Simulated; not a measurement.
TePd:

```
Pd Te
1.0
     3.63109    0.00000    0.00000
     0.00000    3.63109    0.00000
     0.00000    0.00000    3.63109
Pd Te
1 1
Direct
  0.00000 0.00000 0.00000
  0.50000 0.50000 0.50000
```

Measurements of this composition are mostly on another form, of space group No. 194.

Base run:

- Program: an electronic-structure code
- Functional: LDA
- Potentials or basis: built-in PAW
- Cutoff: 420 eV (not typed: the program's choice for these potentials)
- k mesh: 7 × 7 × 7
- Occupations: fermi-dirac, width 0.05 eV
- Spin: no spin polarisation
- Hubbard terms: Pd d U = 1 eV

Its results: band gap on the k mesh none (metal or under the smearing width); pressure -16.6 GPa.

After a change of settings the same cell gave: band gap on the k mesh none (metal or under the smearing width); pressure -15.1 GPa. Which change was it?
A. hubbard terms from Pd d U = 1 eV to Pd d U = 2 eV
B. hubbard terms from Pd d U = 1 eV to none; hubbard projectors from ortho-atomic (the default) to none
C. hubbard terms from Pd d U = 1 eV to Pd d U = 8 eV

C.

Caveats: U without spin polarisation on a metal has little footing; the PAW data sets come from PBE, with cores solved anew for the run's functional, which leaves a small shift of forces and pressure; the U is typed as a test and isn't derived for this compound; the density of states is complete only up to the lowest level of the last band computed.

Time and hardware: 8 timed runs behind this (inputs of 2 atoms) needed 2.6 to 4.1 s of wall time each (median 3.6 s), on 2 threads of Intel Xeon Platinum 8259CL (Skylake/Cascade Lake). Launch command: `dft run input.yaml --threads 2 --pin off --max-ram 5632MiB --backend cpu --events-out ev --progress --plain --runs-dir out`. The hosts were shared with other jobs. The program was a development build.
